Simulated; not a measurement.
## H started in the widest void in zincblende BeSe, 65 atoms, charge −1

A calculation with the program (PAW, plane waves); the settings stand in the input.

Input file:

```yaml
crystal:
  lattice:
    - [10.257643, 0.000000, 0.000000]
    - [0.000000, 10.257643, 0.000000]
    - [0.000000, 0.000000, 10.257643]
  atoms:
    - { symbol: Be, position: [0.999982, 0.000075, 0.000967] }
    - { symbol: Be, position: [0.002024, 0.002080, 0.506099] }
    - { symbol: Be, position: [0.998002, 0.500122, 0.000081] }
    - { symbol: Be, position: [0.997668, 0.500613, 0.501777] }
    - { symbol: Be, position: [0.500018, 0.998078, 0.000089] }
    - { symbol: Be, position: [0.500533, 0.997788, 0.501805] }
    - { symbol: Be, position: [0.499484, 0.499566, 0.000376] }
    - { symbol: Be, position: [0.459830, 0.459937, 0.468237] }
    - { symbol: Be, position: [0.250201, 0.250289, 0.000566] }
    - { symbol: Be, position: [0.292924, 0.293006, 0.466183] }
    - { symbol: Be, position: [0.249677, 0.751695, 0.000154] }
    - { symbol: Be, position: [0.249086, 0.751645, 0.501371] }
    - { symbol: Be, position: [0.751617, 0.249773, 0.000167] }
    - { symbol: Be, position: [0.751566, 0.249176, 0.501362] }
    - { symbol: Be, position: [0.749581, 0.749656, 0.000445] }
    - { symbol: Be, position: [0.747146, 0.747212, 0.505473] }
    - { symbol: Be, position: [0.249679, 0.999332, 0.251821] }
    - { symbol: Be, position: [0.245901, 0.002515, 0.747586] }
    - { symbol: Be, position: [0.246157, 0.503280, 0.247246] }
    - { symbol: Be, position: [0.247005, 0.502266, 0.756501] }
    - { symbol: Be, position: [0.750279, 0.999544, 0.251617] }
    - { symbol: Be, position: [0.750415, 0.998821, 0.751544] }
    - { symbol: Be, position: [0.750836, 0.500179, 0.251288] }
    - { symbol: Be, position: [0.746381, 0.503060, 0.747062] }
    - { symbol: Be, position: [0.999221, 0.249769, 0.251853] }
    - { symbol: Be, position: [0.002451, 0.245982, 0.747590] }
    - { symbol: Be, position: [0.999465, 0.750366, 0.251603] }
    - { symbol: Be, position: [0.998741, 0.750490, 0.751545] }
    - { symbol: Be, position: [0.503140, 0.246276, 0.247231] }
    - { symbol: Be, position: [0.502182, 0.247084, 0.756497] }
    - { symbol: Be, position: [0.500083, 0.750941, 0.251329] }
    - { symbol: Be, position: [0.502984, 0.746454, 0.747080] }
    - { symbol: Se, position: [0.125490, 0.125636, 0.126969] }
    - { symbol: Se, position: [0.128225, 0.128301, 0.622716] }
    - { symbol: Se, position: [0.122848, 0.628003, 0.122662] }
    - { symbol: Se, position: [0.124766, 0.625798, 0.627142] }
    - { symbol: Se, position: [0.627836, 0.122960, 0.122695] }
    - { symbol: Se, position: [0.625664, 0.124888, 0.627170] }
    - { symbol: Se, position: [0.625221, 0.625375, 0.126647] }
    - { symbol: Se, position: [0.621026, 0.621153, 0.621404] }
    - { symbol: Se, position: [0.375295, 0.375447, 0.124777] }
    - { symbol: Se, position: [0.374655, 0.374767, 0.644906] }
    - { symbol: Se, position: [0.375241, 0.875657, 0.126263] }
    - { symbol: Se, position: [0.375057, 0.875234, 0.627433] }
    - { symbol: Se, position: [0.875541, 0.375399, 0.126262] }
    - { symbol: Se, position: [0.875126, 0.375168, 0.627423] }
    - { symbol: Se, position: [0.875132, 0.875258, 0.126274] }
    - { symbol: Se, position: [0.874865, 0.874949, 0.626526] }
    - { symbol: Se, position: [0.380663, 0.120240, 0.372988] }
    - { symbol: Se, position: [0.374637, 0.122930, 0.877719] }
    - { symbol: Se, position: [0.370061, 0.630701, 0.371793] }
    - { symbol: Se, position: [0.375684, 0.627482, 0.877445] }
    - { symbol: Se, position: [0.876213, 0.123976, 0.377256] }
    - { symbol: Se, position: [0.875999, 0.125183, 0.876000] }
    - { symbol: Se, position: [0.874465, 0.626710, 0.377144] }
    - { symbol: Se, position: [0.873909, 0.625012, 0.875511] }
    - { symbol: Se, position: [0.120156, 0.380776, 0.373002] }
    - { symbol: Se, position: [0.122827, 0.374759, 0.877717] }
    - { symbol: Se, position: [0.123874, 0.876339, 0.377219] }
    - { symbol: Se, position: [0.125071, 0.876138, 0.875963] }
    - { symbol: Se, position: [0.630563, 0.370197, 0.371786] }
    - { symbol: Se, position: [0.627351, 0.375805, 0.877450] }
    - { symbol: Se, position: [0.626599, 0.874569, 0.377185] }
    - { symbol: Se, position: [0.624869, 0.874032, 0.875561] }
    - { symbol: H, position: [0.376307, 0.376422, 0.387062] }
  symmetry: { detect: false }
kpoints:
  mp_grid: { grid: [1, 1, 1], shift: [0.25, 0.25, 0.25] }
hamiltonian:
  xc: pbesol
total_charge: -1
scf:
  occupations: { method: fermi_dirac, width: 0.01 }
neb:
  images: 5
  f_tol: 0.06
  max_iterations: 90
  relax_end_points: true
  final_atoms:
    - { symbol: Be, position: [0.999982, 0.000075, 0.000967] }
    - { symbol: Be, position: [0.002024, 0.002080, 0.506099] }
    - { symbol: Be, position: [0.998002, 0.500122, 0.000081] }
    - { symbol: Be, position: [0.997668, 0.500613, 0.501777] }
    - { symbol: Be, position: [0.500018, 0.998078, 0.000089] }
    - { symbol: Be, position: [0.500533, 0.997788, 0.501805] }
    - { symbol: Be, position: [0.499484, 0.499566, 0.000376] }
    - { symbol: Be, position: [0.459830, 0.459937, 0.468237] }
    - { symbol: Be, position: [0.250201, 0.250289, 0.000566] }
    - { symbol: Be, position: [0.292924, 0.293006, 0.466183] }
    - { symbol: Be, position: [0.249677, 0.751695, 0.000154] }
    - { symbol: Be, position: [0.249086, 0.751645, 0.501371] }
    - { symbol: Be, position: [0.751617, 0.249773, 0.000167] }
    - { symbol: Be, position: [0.751566, 0.249176, 0.501362] }
    - { symbol: Be, position: [0.749581, 0.749656, 0.000445] }
    - { symbol: Be, position: [0.747146, 0.747212, 0.505473] }
    - { symbol: Be, position: [0.249679, 0.999332, 0.251821] }
    - { symbol: Be, position: [0.245901, 0.002515, 0.747586] }
    - { symbol: Be, position: [0.246157, 0.503280, 0.247246] }
    - { symbol: Be, position: [0.247005, 0.502266, 0.756501] }
    - { symbol: Be, position: [0.750279, 0.999544, 0.251617] }
    - { symbol: Be, position: [0.750415, 0.998821, 0.751544] }
    - { symbol: Be, position: [0.750836, 0.500179, 0.251288] }
    - { symbol: Be, position: [0.746381, 0.503060, 0.747062] }
    - { symbol: Be, position: [0.999221, 0.249769, 0.251853] }
    - { symbol: Be, position: [0.002451, 0.245982, 0.747590] }
    - { symbol: Be, position: [0.999465, 0.750366, 0.251603] }
    - { symbol: Be, position: [0.998741, 0.750490, 0.751545] }
    - { symbol: Be, position: [0.503140, 0.246276, 0.247231] }
    - { symbol: Be, position: [0.502182, 0.247084, 0.756497] }
    - { symbol: Be, position: [0.500083, 0.750941, 0.251329] }
    - { symbol: Be, position: [0.502984, 0.746454, 0.747080] }
    - { symbol: Se, position: [0.125490, 0.125636, 0.126969] }
    - { symbol: Se, position: [0.128225, 0.128301, 0.622716] }
    - { symbol: Se, position: [0.122848, 0.628003, 0.122662] }
    - { symbol: Se, position: [0.124766, 0.625798, 0.627142] }
    - { symbol: Se, position: [0.627836, 0.122960, 0.122695] }
    - { symbol: Se, position: [0.625664, 0.124888, 0.627170] }
    - { symbol: Se, position: [0.625221, 0.625375, 0.126647] }
    - { symbol: Se, position: [0.621026, 0.621153, 0.621404] }
    - { symbol: Se, position: [0.375295, 0.375447, 0.124777] }
    - { symbol: Se, position: [0.374655, 0.374767, 0.644906] }
    - { symbol: Se, position: [0.375241, 0.875657, 0.126263] }
    - { symbol: Se, position: [0.375057, 0.875234, 0.627433] }
    - { symbol: Se, position: [0.875541, 0.375399, 0.126262] }
    - { symbol: Se, position: [0.875126, 0.375168, 0.627423] }
    - { symbol: Se, position: [0.875132, 0.875258, 0.126274] }
    - { symbol: Se, position: [0.874865, 0.874949, 0.626526] }
    - { symbol: Se, position: [0.380663, 0.120240, 0.372988] }
    - { symbol: Se, position: [0.374637, 0.122930, 0.877719] }
    - { symbol: Se, position: [0.370061, 0.630701, 0.371793] }
    - { symbol: Se, position: [0.375684, 0.627482, 0.877445] }
    - { symbol: Se, position: [0.876213, 0.123976, 0.377256] }
    - { symbol: Se, position: [0.875999, 0.125183, 0.876000] }
    - { symbol: Se, position: [0.874465, 0.626710, 0.377144] }
    - { symbol: Se, position: [0.873909, 0.625012, 0.875511] }
    - { symbol: Se, position: [0.120156, 0.380776, 0.373002] }
    - { symbol: Se, position: [0.122827, 0.374759, 0.877717] }
    - { symbol: Se, position: [0.123874, 0.876339, 0.377219] }
    - { symbol: Se, position: [0.125071, 0.876138, 0.875963] }
    - { symbol: Se, position: [0.630563, 0.370197, 0.371786] }
    - { symbol: Se, position: [0.627351, 0.375805, 0.877450] }
    - { symbol: Se, position: [0.626599, 0.874569, 0.377185] }
    - { symbol: Se, position: [0.624869, 0.874032, 0.875561] }
    - { symbol: H, position: [0.501307, 0.501422, 0.262062] }
```

Started with:

```sh
dft run in.yaml --threads 8 --pin off --max-ram 118750MiB --runs-dir r --events-out ev --progress --plain --backend cuda --devices 0, --max-vram 170GiB
```

The output:

```
3534    -0.01337188
  atom  39  Se     0.03467873    -0.00927940    -0.10298178
  atom  40  Se     0.00508221     0.02021251     0.04616636
  atom  41  Se    -0.02083419    -0.01701954    -0.03503287
  atom  42  Se     0.00717176     0.00411504     0.01830654
  atom  43  Se     0.07908641    -0.11448474     0.09546970
  atom  44  Se    -0.00895290    -0.02070787    -0.01220650
  atom  45  Se    -0.01037638    -0.00602772     0.00443888
  atom  46  Se    -0.02632096    -0.00397462    -0.01520425
  atom  47  Se    -0.00328831    -0.00139867    -0.00377990
  atom  48  Se     0.00651004     0.00641279     0.00456904
  atom  49  Se    -0.01925544    -0.01016846    -0.00813189
  atom  50  Se    -0.01260156    -0.02581732     0.00400286
  atom  51  Se    -0.04718249    -0.12697340    -0.02310638
  atom  52  Se    -0.02133811    -0.00453137    -0.00180983
  atom  53  Se    -0.04730918     0.01605563     0.01025004
  atom  54  Se    -0.00928235    -0.00422802    -0.00303818
  atom  55  Se    -0.01571840    -0.00633516    -0.00875786
  atom  56  Se     0.01161768     0.00463723    -0.00810929
  atom  57  Se    -0.01700164    -0.02933269    -0.00417318
  atom  58  Se    -0.02294352    -0.01123919    -0.00107948
  atom  59  Se     0.00750535    -0.01928561     0.00443751
  atom  60  Se    -0.00259032    -0.00960490     0.00237177
  atom  61  Se    -0.14262841     0.07207959    -0.08105917
  atom  62  Se    -0.01043735    -0.02508753    -0.00729525
  atom  63  Se    -0.00042714    -0.04491491     0.01483462
  atom  64  Se    -0.00487389     0.01940843    -0.00229472
  atom  65  H      0.52814919     0.70241846     0.22484199
  max |Σ_I F_I| component: 3.01e-5 eV/Å
End of that report.
Error: NEB band stopped at iteration 9: every band force meets `neb.f_tol`, and the climbing image, 1.51 eV above the higher end point, is dissociated in a way that neither end point is, and its saddle order is undetermined (the force calls were inconclusive, a negative curvature could not be distinguished from the path's own, the only one lies far off the path, or fixed occupations may fill a lev
a run's events are kept only if it was started with --events-out <file>, and are in that file
```

No converged result was reached.

The PBEsol path search behind this (65 atoms in its input) lasted 38 s of wall time on one NVIDIA GB200 GPU, with 8 threads of Arm Neoverse V2. The host was shared, and the program was a development build.
